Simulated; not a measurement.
The elements of this relaxed trial crystal are hidden behind letters.

```
lattice vectors (Å)
   2.8818    0.0000    0.0000
  -1.4409    2.4958    0.0000
   0.0000    0.0000    4.4219
fractional positions
X 0.6667 0.3333 0.2493
X 0.3333 0.6667 0.7507
Z 0.0000 0.0000 0.0000
```

Method: DFT PBE, scalar-relativistic, plane waves, PAW. Plane waves to 420 eV, an 18×18×10 mesh through Γ for the 3-atom cell and 0.10 eV Gaussian smearing; no spin polarisation.

| Property | Result |
| --- | --- |
| Space group | P-3m1 (No. 164) |
| Conventional cell | a = 2.882 Å, c = 4.422 Å |
| Volume per atom | 10.60 Å³ |
| Density | 6.05 g/cm³ |
| Formation energy | −0.91 eV/atom |
| Gap on the 18×18×10 mesh of the 3-atom cell | 0 eV (a metal) |

Energies are uncorrected and count from the elements' standard states at the same level.

Q: X is a d-block element of period 4 and Z is a p-block element of period 2. Which elements are they?

A: X = V, Z = N, so the formula is V2N, here in the anti-cadmium iodide type. Density times volume gives a mean mass of 6.05 × 10.60/1.6605 = 38.6 u per atom, and this set has 38.6 u. V has 3 N at 2.00 Å and 12 V at 2.76–2.88 Å; N is surrounded by 6 V at 2.00 Å. Other sets within the hints have nearly the same mass, so mass alone doesn't settle it; this one was computed.

Trial moments died out on the coarse mesh, so the last step has no spin; another magnetic start might hold. Symmetry constrained the relaxation, so the result can be a saddle point.

Wall time of the runs with 3 atoms in the input, where recorded: PBE single point (3 runs), 1.9 to 7 s each; PBE cell relaxation, 44 s. They ran on one thread of Intel Xeon Platinum 8259CL (Skylake/Cascade Lake). Launch command: `dft run input.yaml --threads 1 --pin off --max-ram 3072MiB --backend cpu --events-out ev --progress --plain --runs-dir out`. This isn't a like-for-like benchmark. The hosts were shared, and the program was a development build.
